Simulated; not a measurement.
# NdMg3 in the AuCu3-type structure

Computed with an electronic-structure code (plane waves, PAW, 420 eV cutoff): PBE+U (U_eff = 6 eV on Nd 4f), scalar-relativistic, collinear spin, 6×6×3 k-mesh, Gaussian smearing of 0.05 eV; PAW files: the program's generated set soft_2.

```
CELL_PARAMETERS angstrom
4.74962 0.00000 4.74962
0.00000 4.74962 4.74962
0.00000 0.00000 9.49924
ATOMIC_POSITIONS crystal
Nd 0.00000 0.00000 0.00000
Mg 0.00000 0.50000 0.00000
Mg 0.50000 0.50000 0.50000
Mg 0.50000 0.00000 0.00000
Nd 0.00000 0.00000 0.50000
Mg 0.00000 0.50000 0.50000
Mg 0.50000 0.50000 0.00000
Mg 0.50000 0.00000 0.50000
```

This is a trial structure; measured cells of the compound in the Crystallography Open Database are in space group Fm-3m.

Magnetic state: antiferromagnetic, site spin moments Nd 3.45, -3.45 μB.

At this volume the pressure is -0.04 GPa.

Path: Γ–X–M–Γ–R–X | R–M, with Γ = (0.000, 0.000, 0.000), X = (0.000, 0.500, 0.000), M = (0.500, 0.500, 0.000), R = (1.000, 1.000, 1.000) in reciprocal vectors of the calculation's cell.

The run's cell is 2 times the crystal's primitive cell, to hold the magnetic order, so the bands are folded: in its zone Γ = R, which the primitive cell's zone keeps apart.

Bands as a text map, energy in eV from the Fermi level (dashes), each leg drawn with the same width, + spin up, o spin down, # both:
```
  3.71 |  #  #####  ########          ######   # ####
  3.43 |#############################################
  3.14 | ################ # #        # # ###  #######
  2.86 |#############################################
  2.57 |  ######## ######   #  ####  #   ###  # #####
  2.29 |###  ##  ####  # #  ####  ####  # # #### ##  
  2.00 |##### ###    ## #######    ####### ###### ###
  1.71 |     #   #  #  # ###    ##    ### #      ##  
  1.43 |#############################################
  1.14 |#  #      ##    ### ###    ### ###  ##  ##   
  0.86 | ## ######  #####  ##  #  #  ##  ###  ##  ###
  0.57 |   ##     ##    ### # ###### # ###      ##   
  0.29 |                 ###          ###            
  0.00 |################---############---###########
 -0.29 |  #   ############### ##  ## #######  ##  ###
 -0.57 |  # ##   ####   #  ## #    # ##  #    ####   
 -0.86 |####     ####       ##########      ####     
 -1.14 |# # #     ##   # # ### #### ### # # ### #    
 -1.43 |     #  ##  ##    #     ##     #       # #   
 -1.71 |   #  ###    ## ## #   #  #   # ## #      ###
 -2.00 |########      ## # ####    #### # ###########
 -2.29 | #  #   #    # ##   #        #   ##   #      
 -2.57 |  #      #  #     #   #    #   #       # #   
 -2.86 |   ###    ##     # #          # #       #    
 -3.14 |     ####    ##   #    #  #    #   #     ####
 -3.43 |         ####  ###              ###        # 
 -3.71 |       ##########                ###        #
 -4.00 |                        ##                 # 
        Γ      X      M      Γ      R      XR       M
```

Task: By these bands, is it a metal or an insulator, and if it has a gap, where are the band edges on this path?

Result: A metal: bands cross the Fermi level.

With a Hubbard U or exact exchange the result depends on the state in which the open shell ends, and a lower one can't be excluded. Spin–orbit coupling, which matters for such heavy elements, is left out. Site moments are of spin, integrated over atomic spheres. Outside insulating oxides and halides a U of this size tends to overlocalise the f electrons and swell the cell by several per cent or more; the magnetism that it makes in a metal isn't a prediction either.

The state of the open shells isn't shown to be the lowest, and forces and pressures are less sure for it.

Cost: the run behind this (8 atoms in its input, 2 SCF iterations) needed 4.5 min on 2 threads of Arm Neoverse V2, with a peak memory of 2.1 GiB. Command: `dft run input.yaml --threads 2 --pin off --max-ram 2662MiB --backend cpu --events-out ev --progress --plain --runs-dir out`. The host was shared with other jobs. The program was a development build.
